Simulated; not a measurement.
**Dy2O3 and its competing phases**

Level of theory: DFT PBE, scalar-relativistic, plane waves, PAW, and for the lanthanide a 4f-in-core norm-conserving potential. All cells share a 630 eV cutoff and Γ-centred k meshes spaced at most about 0.3 Å⁻¹ (2π included). No spin polarisation.

Formation energies are uncorrected and refer to the elements' standard structures at the same level (O₂ as a molecule).

Temperature and zero-point effects are left out.

The competitors are the elements and 1 reference phase of this chemical system (from databases or known types: Dy2O3), relaxed at the same level; other known phases may be missing.

The candidate was reached from: Al3Pd2 type (P-3m1).

```
Dy O
1.0
     3.66585    0.00000    0.00000
    -1.83293    3.17472    0.00000
     0.00000    0.00000    5.87696
Dy O
2 3
Direct
  0.33333 0.66667 0.25072
  0.66667 0.33333 0.74928
  0.00000 0.00000 0.00000
  0.33333 0.66667 0.64543
  0.66667 0.33333 0.35457
```

Problem. Is it stable, and against what?

Solution. Not the lowest form: another structure of the same formula lies lower. Its formation energy is -3.515 eV/atom. The lowest competing phase at this composition is this:

| phase | space group | source | share of atoms | ΔE_f (eV/atom) |
| --- | --- | --- | --- | --- |
| Dy2O3 | Ia-3 (No. 206) | COD | 1.0000 | -3.575 |

The candidate lies 60 meV/atom above this phase. The guess has relaxed into a known cell: it matches a Materials Project cell. It is metastable at best. Checks: phonons real on a 2×2×1 q mesh, imaginary between its points (to 8i cm⁻¹, which can come from the interpolation). It has the La2O3 (A sesquioxide) type.

The lanthanide is trivalent by construction, without f bands, f moments or other valences. The reference runs of the other elements, and any phases without the lanthanide, used 420 eV, which shifts energies against them by under 10 meV/atom. The lanthanide's reference is the lowest of its hcp, dhcp and fcc cells.
